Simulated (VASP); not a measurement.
# BAs (F-43m) in VASP: elastic constants with PBEsol

Aim: the elastic constants of BAs with PBEsol.

Program: VASP 6.6.1. These are calculated values, not measurements. Logs are shortened: lines on timing, memory, paths and dates and some standing lists are left out, and cuts for length are marked.

**1. The crystal as given**

It takes space group F-43m (No. 216, cubic). The conventional cell has a = 4.768 Å, b = 4.768 Å, c = 4.768 Å, α = 90.00°, β = 90.00°, γ = 90.00°. B (site symmetry -43m) is surrounded by 4 As at 2.06 Å. As (site symmetry -43m) has 4 B at 2.06 Å as nearest neighbours.

**2. Elastic constants, PBEsol**

Input file INCAR:

```
  PREC = Accurate
  ENCUT = 600
  EDIFF = 1E-8
  ISMEAR = 0
  SIGMA = 0.01
  LREAL = F
  LASPH = T
  NELM = 80
  ALGO = Normal
  ISIF = 3
  LWAVE = F
  LCHARG = T
  GGA = PS
  IBRION = 6
  NFREE = 2
  POTIM = 0.015
  NSW = 1
```

Input file KPOINTS:

```
regular mesh
0
Gamma
  10 10 10
```

Input file POSCAR:

```
BAs
1.0
    0.0000000000      2.3839379017      2.3839379017
    2.3839379017      0.0000000000      2.3839379017
    2.3839379017      2.3839379017      0.0000000000
B As
1 1
Direct
    0.0000000000      0.0000000000      0.0000000000
    0.2500000000      0.2500000000      0.2500000000
```

Potentials or basis: VASP PAW PBE potentials, release 64 (B, As).

On the command line:

```sh
$ cat potpaw_PBE.64/B/POTCAR potpaw_PBE.64/As/POTCAR > POTCAR
$ mpirun -np 1 vasp_std > vasp.out
```

OUTCAR:

```text
PREC = Accurate
   ENCUT = 600
   EDIFF = 1E-8
   ISMEAR = 0
   LREAL = F
   LASPH = T
   NELM = 80
   ISIF = 3
   GGA = PS
   IBRION = 6
   NFREE = 2
   POTIM = 0.015
   NSW = 1

 ion  position               nearest neighbor table
   1  0.000  0.000  0.000-   2 2.06   2 2.06   2 2.06   2 2.06
   2  0.250  0.250  0.250-   1 2.06   1 2.06   1 2.06   1 2.06

  LATTYP: Found a face centered cubic cell.
 ALAT       =     4.7678758034

  Lattice vectors:

 A1 = (   0.0000000000,   2.3839379017,   2.3839379017)
 A2 = (   2.3839379017,   0.0000000000,   2.3839379017)
 A3 = (   2.3839379017,   2.3839379017,   0.0000000000)

Analysis of symmetry for initial positions (statically):
=====================================================================
 Subroutine PRICEL returns:
 Original cell was already a primitive cell.

 Routine SETGRP: Setting up the symmetry group for a
 face centered cubic supercell.

 Subroutine GETGRP returns: Found 24 space group operations
 (whereof 24 operations were pure point group operations)
 out of a pool of 48 trial point group operations.

The static configuration has the point symmetry T_d .

Analysis of symmetry for dynamics (positions and initial velocities):
=====================================================================
 Subroutine PRICEL returns:
 Original cell was already a primitive cell.

 Routine SETGRP: Setting up the symmetry group for a
 face centered cubic supercell.

 Subroutine GETGRP returns: Found 24 space group operations
 (whereof 24 operations were pure point group operations)
 out of a pool of 48 trial point group operations.

The dynamic configuration has the point symmetry T_d .

 Subroutine INISYM returns: Found 24 space group operations
 (whereof 24 operations are pure point group operations),
 and found     1 'primitive' translations

----------------------------------------------------------------------------------------

                                     Primitive cell

  volume of cell :      27.0966

  direct lattice vectors                    reciprocal lattice vectors
     0.000000000  2.383937902  2.383937902    -0.209737007  0.209737007  0.209737007
     2.383937902  0.000000000  2.383937902     0.209737007 -0.209737007  0.209737007
     2.383937902  2.383937902  0.000000000     0.209737007  0.209737007 -0.209737007

  length of vectors
     3.371397312  3.371397312  3.371397312     0.363275152  0.363275152  0.363275152

  position of ions in fractional coordinates (direct lattice)
     0.000000000  0.000000000  0.000000000
     0.250000000  0.250000000  0.250000000

  ion indices of the primitive-cell ions
   primitive index   ion index
                 1           1
                 2           2

----------------------------------------------------------------------------------------

 KPOINTS: regular mesh

Automatic generation of k-mesh.
 Grid dimensions read from file:
 generate k-points for:   10   10   10

 Generating k-lattice:

  Cartesian coordinates                     Fractional coordinates (reciprocal lattice)
    -0.020973701  0.020973701  0.020973701     0.100000000  0.000000000  0.000000000
     0.020973701 -0.020973701  0.020973701     0.000000000  0.100000000  0.000000000
     0.020973701  0.020973701 -0.020973701     0.000000000  0.000000000  0.100000000

  Length of vectors
[... 108 lines left out ...]

  FORCE on cell =-STRESS in cart. coord.  units (eV):
  Direction    XX          YY          ZZ          XY          YZ          ZX
  --------------------------------------------------------------------------------------
  -------------------------------------------------------------------------------------
  Total        0.1475277      0.1475277      0.1475277     -0.0000000      0.0000000     -0.0000000
  in kB        8.7230718      8.7230718      8.7230718     -0.0000000      0.0000000     -0.0000000
  external PRESSURE =       8.7230718 kB  Pullay stress =       0.0000000 kB
[... 89 lines left out ...]
  FREE ENERGIE OF THE ION-ELECTRON SYSTEM (eV)
  ---------------------------------------------------
  free  energy   TOTEN  =       -12.1966917910 eV

  energy  without entropy=      -12.1966917910  energy(sigma->0) =      -12.19669179

[... ionic steps 4 to 14 ...]

--------------------------------------- Ionic step       15  -------------------------------------------

 number of electron       8.0000000 magnetization

------------------------ aborting loop because EDIFF is reached ----------------------------------------
[... 67 lines left out ...]
--------------------------------------- Ionic step       17  -------------------------------------------

 number of electron       8.0000000 magnetization

 Free energy of the ion-electron system (eV)
  ---------------------------------------------------
  ext. energy  EPLUGINS =         0.00000000
  ---------------------------------------------------
  free energy    TOTEN  =       -12.20240836 eV

  energy without entropy =      -12.20240836  energy(sigma->0) =      -12.20240836

 E-fermi :   6.2587     XC(G=0): -10.7554

 val. band max:        6.2130259500   @ k =   0.0000   0.0000   0.0000
 cond. band min:       7.1754014851   @ k =   0.0000   0.4000   0.4000
 fundamental gap:      0.9623755351
 Fermi energy:         6.2586813828

 k-point     1 :       0.0000    0.0000    0.0000
  band No.  band energies     occupation
      1      -9.3826      2.00000
      2       6.0007      2.00000
      3       6.1080      2.00000
      4       6.2130      2.00000
      5       9.2727      0.00000
      6       9.3527      0.00000
      7       9.4357      0.00000
      8      10.8617      0.00000
[... 243 lines left out ...]
 k-point    24 :       0.4000    0.3000    0.0000
  band No.  band energies     occupation
      1      -6.7151      2.00000
      2      -0.3938      2.00000
      3       2.1018      2.00000
      4       2.5756      2.00000
      5       7.7047      0.00000
      6       9.3987      0.00000
      7      14.9592      0.00000
      8      15.2108      0.00000

 [... further k-points ...]

------------------------ aborting loop because EDIFF is reached ----------------------------------------

  FORCE on cell =-STRESS in cart. coord.  units (eV):
  Direction    XX          YY          ZZ          XY          YZ          ZX
  --------------------------------------------------------------------------------------
  -------------------------------------------------------------------------------------
  Total        0.1476788      0.1513061      0.1513061      0.0000000      0.1176173      0.0000000
  in kB        8.7320060      8.9464803      8.9464803      0.0000000      6.9545197      0.0000000
  external PRESSURE =       8.8749889 kB  Pullay stress =       0.0000000 kB
[... 17 lines left out ...]
  FREE ENERGIE OF THE ION-ELECTRON SYSTEM (eV)
  ---------------------------------------------------
  free  energy   TOTEN  =       -12.2024083612 eV

  energy  without entropy=      -12.2024083612  energy(sigma->0) =      -12.20240836

 INTERNAL STRAIN TENSORS FROM STRAINED CELLS
 ============================================

 INTERNAL STRAIN TENSOR FOR ION    1 for displacements in x,y,z  (eV/Angst):
          X           Y           Z          XY          YZ          ZX
  --------------------------------------------------------------------------------
  x    -0.00000     0.00000     0.00000    -0.00000     7.84301    -0.00000
  y    -0.00000    -0.00000     0.00000    -0.00000    -0.00000     7.84301
  z    -0.00000    -0.00000    -0.00000     7.84294    -0.00000    -0.00000

 INTERNAL STRAIN TENSORS FROM DISPLACED ATOMS
 ============================================

 INTERNAL STRAIN TENSOR FOR ION    1 for displacements in x,y,z  (eV/Angst):
          X           Y           Z          XY          YZ          ZX
  --------------------------------------------------------------------------------
  x     0.00000     0.00000     0.00000     0.00000     7.84326     0.00000
  y     0.00000     0.00000     0.00000     0.00000     0.00000     7.84326
  z     0.00000     0.00000     0.00000     7.84326     0.00000     0.00000

 INTERNAL STRAIN TENSOR FOR ION    2 for displacements in x,y,z  (eV/Angst):
          X           Y           Z          XY          YZ          ZX
  --------------------------------------------------------------------------------
  x    -0.00000    -0.00000    -0.00000     0.00000    -7.83765     0.00000
  y     0.00000     0.00000     0.00000     0.00000     0.00000    -7.83765
  z    -0.00000    -0.00000    -0.00000    -7.83765     0.00000     0.00000

 Eigenvectors and eigenvalues of the dynamical matrix
 ----------------------------------------------------

   1 f  =   20.863362 THz   131.088371 2PiTHz  695.926852 cm-1    86.283894 meV
             X         Y         Z           dx          dy          dz
      0.000000  0.000000  0.000000     0.000000    0.934825    0.000000
      1.191969  1.191969  1.191969    -0.000000   -0.355110    0.000000
[... 21 lines left out ...]
   6 f/i=    0.000064 THz     0.000402 2PiTHz    0.002134 cm-1     0.000265 meV
             X         Y         Z           dx          dy          dz
      0.000000  0.000000  0.000000     0.246808   -0.249907   -0.052302
      1.191969  1.191969  1.191969     0.649720   -0.657879   -0.137685

--------------------------------------------------------------------------------------------------------

 ELASTIC MODULI CONTR FROM IONIC RELAXATION (kBar)
 Direction    XX          YY          ZZ          XY          YZ          ZX
 --------------------------------------------------------------------------------
 XX          -0.0000     -0.0000     -0.0000     -0.0000     -0.0000      0.0000
 YY          -0.0000     -0.0000     -0.0000     -0.0000     -0.0000      0.0000
 ZZ          -0.0000     -0.0000     -0.0000     -0.0000     -0.0000      0.0000
 XY          -0.0000     -0.0000     -0.0000   -216.0135      0.0000      0.0000
 YZ          -0.0000     -0.0000     -0.0000      0.0000   -216.0135      0.0000
 ZX           0.0000      0.0000      0.0000      0.0000      0.0000   -216.0135
 --------------------------------------------------------------------------------

 TOTAL ELASTIC MODULI (kBar)
 Direction    XX          YY          ZZ          XY          YZ          ZX
 --------------------------------------------------------------------------------
 XX        2800.5211    753.4478    753.4478     -0.0000      0.0000      0.0000
 YY         753.4478   2800.5211    753.4478     -0.0000     -0.0000      0.0000
 ZZ         753.4478    753.4478   2800.5211     -0.0000     -0.0000      0.0000
 XY          -0.0000     -0.0000     -0.0000   1504.8309      0.0000      0.0000
 YZ           0.0000     -0.0000     -0.0000      0.0000   1504.8309      0.0000
 ZX           0.0000      0.0000      0.0000      0.0000      0.0000   1504.8309
 --------------------------------------------------------------------------------
```

Run time: 7.9 min. Hardware: 1 thread of Intel Xeon Platinum 8488C (Sapphire Rapids), shared host; peak memory 0.29 GiB.

Results:

| Property | Result |
| --- | --- |
| Elastic constants C11, C12, C44 | 281, 76, 150 GPa |
| Voigt bulk modulus | 144 GPa |
| Highest phonon frequency at Γ, LO-TO splitting left out | 696 cm⁻¹ |

Phonon frequencies in cm⁻¹ (negative: imaginary):
| q point | frequencies |
| --- | --- |
| (0.000, 0.000, 0.000) | 0 0 0 696 696 696 |

Elastic tensor in Voigt notation (GPa, in the Cartesian axes of the cell as first typed):
```
281  76  76   0   0   0
 76 281  76   0   0   0
 76  76 281   0   0   0
  0   0   0 150   0   0
  0   0   0   0 150   0
  0   0   0   0   0 150
```

Clamped-ion elastic tensor (GPa):
```
281  76  76   0   0   0
 76 281  76   0   0   0
 76  76 281   0   0   0
  0   0   0 172   0   0
  0   0   0   0 172   0
  0   0   0   0   0 172
```

On the elastic constants: the cell is under a pressure of 0.87 GPa, the mean of the first three numbers on the first "in kB" line of OUTCAR. By the convention of its IBRION = 6 tables, VASP leaves the pressure out of the nine constants of the upper-left block (C11, C12, …, C33). The slopes of stress against strain, which give the moduli and decide stability, include it. So 0.87 GPa was added to those nine, and the others, such as C44, are unchanged. That makes C11 281 GPa in place of 280. The table in the OUTCAR excerpt is as VASP printed it.

Caveat: the PAW data sets were made with another functional, which shifts forces and pressure a little.
